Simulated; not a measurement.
PbSe (rocksalt), relaxed with r2SCAN, was run under altered settings. All numbers are computed, without spin polarisation but where a row says otherwise.

```
Pb Se
1.0
     0.00000    3.08870    3.08870
     3.08870    0.00000    3.08870
     3.08870    3.08870    0.00000
Pb Se
1 1
Cartesian
  0.0000 0.0000 0.0000
  3.0887 3.0887 3.0887
```

The base run's other keys:
```yaml
kpoints:
  mp_grid: { grid: [4, 4, 4] }
hamiltonian:
  xc: hse06
scf:
  occupations: { method: fixed }
  n_extra_bands: 4
```

It takes 14 iterations with 1139 plane waves at 420 eV and 8 k points, and leaves a mean stress of -0.12 GPa. The gap over this mesh is 0.797 eV.

Outcomes, with energy and stress as changes against the base:
```
                                  setting            outcome  ΔF (meV/atom)  Δ mean stress (GPa)  gap on the mesh (eV)  iterations
                scf.exx.ecutfock_ratio: 1          converged          +17.4                  0.0                 0.796          14
PBE hybrid, exx coeff 0.05, omega 0.3 1/Å          converged              –                 +0.9                 0.431          11
 PBE hybrid, exx coeff 0.4, omega 0.1 1/Å          converged              –                 -0.7                 1.489          17
                     hamiltonian.xc: hiss            refused              –                    –                     –           –
                       basis.ecutwfc: 350  converged, warned           +0.8                  0.0                 0.797          14
```
A dash marks a value that wasn't obtained or can't be compared. Stress is positive in compression.

- scf.exx.ecutfock_ratio: 1. The free energy moves by +17.4 meV an atom, the mean stress by 0.0 GPa and the gap on the mesh by 0.000 eV (to 0.796). The result is sensitive to this setting.
- PBE hybrid, exx coeff 0.05, omega 0.3 1/Å. That is 5 % exact exchange, screened with ω = 0.3 1/Å, against HSE06's 25 % screened at 0.208 1/Å. The mean stress moves by +0.9 GPa and the gap on the mesh by -0.366 eV (to 0.431). Totals of different functionals aren't comparable.
- PBE hybrid, exx coeff 0.4, omega 0.1 1/Å. That is 40 % exact exchange, screened with ω = 0.1 1/Å, against HSE06's 25 % screened at 0.208 1/Å. The mean stress moves by -0.7 GPa and the gap on the mesh by +0.693 eV (to 1.489). Totals of different functionals aren't comparable. The program warns that on this mesh the truncation of the exchange isn't bounded, so part of the change can be an error of the mesh.
- hamiltonian.xc: hiss. The program doesn't start. Error: inconsistent input (scf.exx.singularity, hamiltonian.xc): left to auto with a screened hybrid — auto would keep the own limit of the kernel of several ranges that all end (none), and with it the interaction's periodic images, which move energies and levels by what the mesh and the cell leave; type `singularity […]
- basis.ecutwfc: 350. 893 plane waves in place of 1139. Energy, stress and gap stay within 1 meV an atom, 0.1 GPa and 0.005 eV of the base. Even this lower cutoff holds these numbers. Warned: cutoff below recommended.

Within 1 meV an atom, 0.1 GPa and 0.005 eV of the base stay: basis.ecutwfc: 350.

Spin-orbit coupling is left out; in compounds of Pb, Bi, Tl or Hg it can lower a gap by up to about 1 eV, split its edges or invert the bands.

The program warns that its thresholds are loose for a hybrid's stress.

The meshes of the hybrids are coarse, so their gaps aren't converged to the digits shown.

Run times: 5 of the runs behind this (inputs of 2 atoms) needed 20 to 26 s of wall time each (median 21 s), on 4 threads (processor not recorded). Among them: HSE06 single point, 20 s. Launch command: `dft run input.yaml --threads 4 --pin off --max-ram 3686MiB --backend cpu --events-out ev --progress --plain --runs-dir out`. The program was a development build.
